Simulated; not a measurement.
A generator proposed this cell of Al4W.

```
Al W
1.0
     0.00000    3.49711    3.49711
     3.49711    0.00000    3.49711
     3.49711    3.49711    0.00000
Al W
4 1
Direct
  0.63001 0.63001 0.63001
  0.63001 0.63001 0.10996
  0.63001 0.10996 0.63001
  0.10996 0.63001 0.63001
  0.25000 0.25000 0.25000
```

Theory: DFT PBE, scalar-relativistic, plane waves, PAW. Settings: cutoff 420 eV, Γ-centred mesh 4×4×4 on the computed 5-atom cell, Gaussian smearing of 0.10 eV; no spin polarisation.

Energies over the elements count from the elements' standard structures at the same level, with no fitted energy shifts.

Task: How far from equilibrium is it?

Result: The pressure is 10.9 GPa (it wants to expand), the largest force is 2.86 eV/Å, and the energy is +0.62 eV/atom against the elements. The shortest distance is 2.37 Å.

Task: How much does it gain on relaxing, and where does it end?

Result: Relaxing gains about 0.11 eV/atom (the start's value is from the coarse mesh, so the gain is rough) in 8 ionic steps and ends at +0.50 eV/atom on the finer mesh. The symmetry stays F-43m (No. 216). The volume per atom grows by 8.6 %, from 17.1 to 18.6 Å³. The shortest distance goes from 2.37 Å (Al–Al) to 2.54 Å (Al–Al). Conventional cell: a = 7.189 Å. Al has 6 Al at 2.54 Å and 3 W at 2.98 Å; around W lie 12 Al at 2.98 Å.

The last run used a 10×10×10 mesh for its 5-atom cell and Gaussian smearing of 0.10 eV. These runs have no spin–orbit coupling, which can matter for W. The relaxation can't lower the symmetry of the start. A structure relaxed within its symmetry needn't be a true minimum. Another cell of Al4W relaxed alike, in Im-3m, lies 0.47 eV/atom lower, so this cell isn't the stable form at this level.

Wall times with 5 atoms in the input, where recorded: PBE single point, 1.3 s; PBE cell relaxation (3 runs), 6.9 to 22 s each. They ran on one thread of Arm Neoverse V2. Launch command: `dft run input.yaml --threads 1 --pin off --max-ram 2560MiB --backend cpu --events-out ev --progress --plain --runs-dir out`. Each time covers all that its run computed. The hosts were shared with other jobs. The program was a development build.
